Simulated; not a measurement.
# Migration: Be started in the widest void in zincblende InP, 65 atoms, charge +2

All numbers below come from an electronic-structure code, DFT, PBEsol, PAW, plane waves.

Command:

```sh
dft run in.yaml --threads 8 --pin off --max-ram 118750MiB --runs-dir r --events-out ev --progress --plain --backend cuda --devices 0, --max-vram 170GiB
```

The input less its lattice and atoms:

```yaml
crystal:
  symmetry: { detect: false }
kpoints:
  mp_grid: { grid: [1, 1, 1], shift: [0.25, 0.25, 0.25] }
hamiltonian:
  xc: pbesol
total_charge: 2
scf:
  occupations: { method: fermi_dirac, width: 0.01 }
neb:
  images: 5
  f_tol: 0.06
  max_iterations: 90
  relax_end_points: true
```

First end, relaxed:

```xyz
65
Lattice="11.7560 0.0000 0.0000 0.0000 11.7560 0.0000 0.0000 0.0000 11.7560" Properties=species:S:1:pos:R:3 pbc="T T T"
In    0.0031   11.7543    0.0059
In   11.7114    0.0056    5.8605
In   11.7466    5.8948   11.7491
In   11.7186    5.9003    5.8677
In    5.8579    0.0054   11.7139
In    5.9059   11.7373    5.9088
In    5.8650    5.9004   11.7212
In    5.8711    6.1055    5.8741
In    2.9101    2.9493   11.7131
In    2.7163    2.9446    5.8741
In    2.9201    8.8288   11.7517
In    2.9130    8.8610    5.8636
In    8.8080    2.9501   11.7229
In    8.8353    2.9146    5.9094
In    8.8151    8.8106    0.0118
In    8.8105    8.8593    5.8704
In    2.9209    0.0418    2.9231
In    2.9310   11.7525    8.8173
In    2.9231    5.8897    2.9258
In    2.9165    5.9147    8.7994
In    8.8146   11.7525    2.9338
In    8.8472   11.7292    8.8495
In    8.7977    5.9150    2.9183
In    8.8243    5.8846    8.8270
In   11.7108    2.9493    2.9134
In   11.7202    2.9502    8.8108
In   11.7489    8.8290    2.9231
In    0.0092    8.8105    8.8180
In    5.8709    2.9446    2.7181
In    5.9066    2.9145    8.8383
In    5.8610    8.8609    2.9162
In    5.8675    8.8594    8.8134
P     1.4592    1.5068    1.4620
P     1.4090    1.4339    7.3701
P     1.4585    7.3531    1.4614
P     1.4655    7.3506    7.3062
P     7.3674    1.4337    1.4117
P     7.3689    1.4474    7.3717
P     7.3034    7.3506    1.4682
P     7.3787    7.3991    7.3816
P     4.3572    4.4468    1.4049
P     4.4672    4.3329    7.2012
P     4.3943   10.3278    1.4576
P     4.3884   10.3014    7.3329
P    10.2427    4.4188    1.4583
P    10.2677    4.4267    7.3366
P    10.2770   10.2911    1.4633
P    10.2938   10.2787    7.3477
P     4.4853    1.6158    4.4882
P     4.3856    1.4824   10.2622
P     4.3580    7.4090    4.3609
P     4.4026    7.3638   10.2530
P    10.2593    1.4824    4.3884
P    10.2916    1.4739   10.2943
P    10.2503    7.3638    4.4055
P    10.2806    7.3570   10.2834
P     1.4026    4.4467    4.3603
P     1.4557    4.4192   10.2449
P     1.4551   10.3281    4.3966
P     1.4606   10.2911   10.2798
P     7.1981    4.3331    4.4695
P     7.3340    4.4267   10.2705
P     7.3302   10.3015    4.3913
P     7.3452   10.2788   10.2962
Be    5.5278    3.3328    5.5283
```

The last end differs by the jump below and was relaxed too.

Atom 65 (Be) jumps. The converged band:

```tsv
image	path length (Å)	energy (eV)	x of the mover (Å)	y (Å)	z (Å)
0	0.00	0.000	5.528	3.333	5.528
1	0.60	0.000	5.837	3.072	5.840
2	1.21	-0.014	6.160	3.273	6.163
3	1.81	0.150	6.364	3.625	6.367
4	2.42	0.618	6.494	4.096	6.497
5	3.02	0.863	6.641	4.577	6.644
6	3.53	0.798	6.764	4.958	6.766
```

Highest image (5):

```
In P Be
1.0
    11.75602    0.00000    0.00000
     0.00000   11.75602    0.00000
     0.00000    0.00000   11.75602
In P Be
32 32 1
Cartesian
  11.7484 0.0004 11.7510
  11.7017 0.0493 5.8772
  11.7085 5.8868 11.7111
  0.0441 5.8817 5.8864
  5.8745 0.0493 11.7044
  5.8770 11.7372 5.8796
  5.8837 5.8817 0.0467
  5.5487 6.4060 5.5514
  2.9259 2.9603 0.0024
  2.9869 2.9166 5.8589
  2.9186 8.8266 11.7361
  2.8173 8.9546 5.8923
  8.8349 2.9163 0.0483
  8.9017 2.8992 5.9337
  8.7962 8.8181 0.0083
  8.8080 8.7600 5.8974
  2.9064 0.0181 2.9091
  2.9352 11.7266 8.7905
  2.8285 5.8212 2.8312
  3.0124 5.9119 8.8325
  8.7878 11.7266 2.9378
  8.8390 11.7448 8.8416
  8.8298 5.9119 3.0151
  8.8566 5.7925 8.8592
  11.7558 2.9603 2.9286
  0.0457 2.9163 8.8375
  11.7334 8.8266 2.9213
  0.0056 8.8181 8.7988
  5.8563 2.9166 2.9895
  5.9311 2.8992 8.9043
  5.8897 8.9546 2.8200
  5.8948 8.7600 8.8107
  1.4469 1.4901 1.4496
  1.4895 1.4710 7.3300
  1.4091 7.3606 1.4118
  1.5082 7.3409 7.3509
  7.3274 1.4710 1.4922
  7.3473 1.4649 7.3500
  7.3483 7.3409 1.5108
  7.2774 7.1587 7.2801
  4.4210 4.3898 1.4860
  4.5625 4.4818 7.2251
  4.3720 10.3618 1.3839
  4.4317 10.2542 7.3476
  10.2586 4.4369 1.4960
  10.3415 4.4010 7.3602
  10.2671 10.2898 1.4565
  10.2648 10.2741 7.3358
  4.4032 1.4191 4.4058
  4.3582 1.4888 10.2503
  4.0937 7.6422 4.0963
  4.4396 7.3492 10.3250
  10.2476 1.4888 4.3609
  10.2890 1.4805 10.2917
  10.3224 7.3492 4.4422
  10.2463 7.3732 10.2490
  1.4833 4.3898 4.4237
  1.4933 4.4369 10.2612
  1.3813 10.3618 4.3746
  1.4539 10.2898 10.2697
  7.2225 4.4818 4.5651
  7.3576 4.4010 10.3442
  7.3450 10.2542 4.4344
  7.3332 10.2741 10.2674
  6.6410 4.5771 6.6437
```

Q: What are the barriers forward and back?

A: 0.863 eV forward and 0.065 eV back, at the single k point (¼, ¼, ¼) without its symmetry partners and without charge corrections. The two differ because the ends are different sites or relaxed into different distortions; from the lower end the barrier is the larger one. The one k point singles out an axis, so the ends can be distorted along it and jumps that symmetry makes equal can differ. The highest image climbed; that it is a first-order saddle isn't proved.

Time: 30 s of wall time on one NVIDIA GB200 with 8 processor threads, on a host shared with other runs; peak host memory 3 GiB.
